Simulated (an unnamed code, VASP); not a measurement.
Two plane-wave programs on TaS2

```
CELL_PARAMETERS angstrom
3.31208 0.00000 0.00000
-1.65604 2.86834 0.00000
0.00000 0.00000 45.13237
ATOMIC_POSITIONS crystal
Ta 0.00000 0.00000 0.43497
Ta 0.00000 0.00000 0.56503
S 0.33333 0.66667 0.46948
S 0.33333 0.66667 0.40013
S 0.66667 0.33333 0.59987
S 0.66667 0.33333 0.53052
```

Alike in both runs: functional PBE; dispersion D3(BJ); k mesh 15 × 15 × 1; occupations gaussian, width 0.1 eV; no spin polarisation.

The unnamed code relaxed the structure, and its values are those at the end. VASP's run is a single point on that final structure, the one shown.

```csv
,VASP,unnamed code
version,VASP 6.6.1,unnamed code
potentials or method,"VASP PAW PBE potentials, release 64 (Ta_pv, S)","scalar-relativistic, plane waves, PAW"
plane-wave cutoff (eV),520,420
valence electrons in the cell,46,50
```

|  | VASP | unnamed code | unnamed code less VASP |
| --- | --- | --- | --- |
| gap on the k mesh at the Fermi level (eV) | none | none | - |
| work function, face that differs most (eV) | 5.94 | 5.96 | +0.020 |

A gap of «none» marks a metal or a gap that the smearing closes. The two sets of potentials don't hold the same shells in valence. The unnamed code warned: «stress_scf_threshold_loose».

The runs have no spin-orbit coupling, so splittings on Ta are missing.
